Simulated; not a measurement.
# How YN answers to pressure

```cif
data_structure
_symmetry_space_group_name_H-M 'F-43m'
_symmetry_Int_Tables_number 216
_cell_length_a 5.2787
_cell_length_b 5.2787
_cell_length_c 5.2787
_cell_angle_alpha 90.000
_cell_angle_beta 90.000
_cell_angle_gamma 90.000
_cell_volume 147.09
loop_
_atom_site_label
_atom_site_type_symbol
_atom_site_symmetry_multiplicity
_atom_site_Wyckoff_symbol
_atom_site_fract_x
_atom_site_fract_y
_atom_site_fract_z
_atom_site_occupancy
Y1 Y 4 a 0.00000 0.00000 0.00000 1
N1 N 4 d 0.25000 0.25000 0.75000 1
```

The runs use the primitive cell with vectors (0.000, 2.639, 2.639), (2.639, 0.000, 2.639), (2.639, 2.639, 0.000) Å, to which the k mesh refers.

The structure comes from a relaxation in the same program, started in the zincblende type, and has space group F-43m. Whether it is a known phase or the ground state wasn't checked.

Theory: DFT, PBE, all-electron LAPW, scalar-relativistic.

The runs use a Γ-centred 12×12×12 k mesh, Fermi–Dirac smearing of 0.08 eV, basis error target 1 meV/atom, no spin polarisation.

The cell is scaled evenly with fractional coordinates held. Semilocal gaps are too small, but their slopes carry over better.

```tsv
V/V(cell)	P (GPa)	gap on the k mesh (eV)
0.9405	7.76	2.219
0.9700	3.64	2.139
1.0000	0.02	2.061
1.0300	-3.12	1.985
```

**Question.** From the rows at 0.9700 and 1.0300, what is the bulk modulus at the cell's volume?

**Answer.** B = −ΔP/Δln V = −[(-3.12) − (3.64)]/0.06002 = 112.6 GPa.

**Question.** What are the gap's volume deformation potential and pressure coefficient?

**Answer.** dEg/dln V = (1.985 − 2.139)/0.06002 = -2.57 eV, and dEg/dP = −(dEg/dln V)/B = 23 meV/GPa: pressure widens the gap.

**Question.** Predict the row at V/V(cell) = 1.0600. How far is a linear estimate of P off?

**Answer.** P = -5.83 GPa, gap 1.912 eV. The linear estimate P(cell) − B ln(V/V(cell)) = -6.54 GPa misses by 0.71 GPa, since the modulus falls on expansion.

Run times: 4 timed runs behind this (inputs of 2 atoms) needed 26 to 30 s of wall time each, on one thread (processor not recorded). The program was a development build.
